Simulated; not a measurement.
Computed with DFT PBE, scalar-relativistic, plane waves, PAW. All cells share a 420 eV cutoff and Γ-centred k meshes spaced at most about 0.3 Å⁻¹ (about 0.25 or finer for metals, 2π included). No spin polarisation in the final relaxations.

These are static total energies at zero pressure.

Compare these two cells of BeZn2Te3, each relaxed at this level.

A.

```cif
data_structure
_symmetry_space_group_name_H-M 'P3m1'
_symmetry_Int_Tables_number 156
_cell_length_a 4.2508
_cell_length_b 4.2508
_cell_length_c 10.4336
_cell_angle_alpha 90.000
_cell_angle_beta 90.000
_cell_angle_gamma 120.000
_cell_volume 163.27
loop_
_atom_site_label
_atom_site_type_symbol
_atom_site_symmetry_multiplicity
_atom_site_Wyckoff_symbol
_atom_site_fract_x
_atom_site_fract_y
_atom_site_fract_z
_atom_site_occupancy
Be1 Be 1 b 0.33333 0.66667 0.66720 1
Zn1 Zn 1 a 0.00000 0.00000 0.99410 1
Zn2 Zn 1 c 0.66667 0.33333 0.34131 1
Te1 Te 1 b 0.33333 0.66667 0.90173 1
Te2 Te 1 c 0.66667 0.33333 0.59700 1
Te3 Te 1 a 0.00000 0.00000 0.24867 1
```

B.

```cif
data_structure
_symmetry_space_group_name_H-M 'P-3m1'
_symmetry_Int_Tables_number 164
_cell_length_a 3.9690
_cell_length_b 3.9690
_cell_length_c 9.8597
_cell_angle_alpha 90.000
_cell_angle_beta 90.000
_cell_angle_gamma 120.000
_cell_volume 134.51
loop_
_atom_site_label
_atom_site_type_symbol
_atom_site_symmetry_multiplicity
_atom_site_Wyckoff_symbol
_atom_site_fract_x
_atom_site_fract_y
_atom_site_fract_z
_atom_site_occupancy
Be1 Be 1 b 0.00000 0.00000 0.50000 1
Zn1 Zn 2 d 0.66667 0.33333 0.82942 1
Te1 Te 2 d 0.33333 0.66667 0.64869 1
Te2 Te 1 a 0.00000 0.00000 0.00000 1
```

**Question.** Which form is favoured at zero pressure, and by what margin per atom?

**Answer.** A is lower, by 0.35 eV/atom. A has Be and Zn ordered on zinc blende sites, space group P3m1 (No. 156), 27.2 Å³/atom and a gap of 1.61 eV on its mesh; B has Be and Zn ordered on rock salt sites, space group P-3m1 (No. 164), 22.4 Å³/atom and no gap. Counting Te atoms around Be and Zn (those within 1.25 times the shortest such distance or 1.15 times the sum of covalent radii), A has Be 4, Zn 4 and B has Be 6, Zn 6. The lower one is the more open, so pressure narrows the difference. In A, Be has 4 Te at 2.45–2.56 Å; Zn on its first site has 4 Te at 2.64–2.66 Å; Te on its first site is surrounded by 1 Be at 2.45 Å and 3 Zn at 2.64 Å; 3 more sites not described. In B, Be has 6 Te at 2.72 Å; around Zn lie 6 Te at 2.84–2.90 Å; Te on a site of symmetry 3m has 3 Be at 2.72 Å and 3 Zn at 2.90 Å; 1 more site not described. Both come from invented guesses.

These runs have no spin–orbit coupling, which can matter for Te. Kohn–Sham gaps at this level usually fall short of measured ones. The missing spin–orbit coupling can work the other way here. With atoms moved at random, P3m1 came back. Other cells relaxed within their symmetry can be saddle points.

Timing: of two of the runs behind this (PBE cell relaxation; inputs of 6 atoms), the shorter needed 34 s of wall time and the longer 58 s, on one thread of Intel Xeon 6975P-C (Granite Rapids). Launch command: `dft run input.yaml --threads 1 --pin off --max-ram 2560MiB --backend cpu --events-out ev --progress --plain --runs-dir out`. The hosts were shared, so the times are rough. The program was a development build.
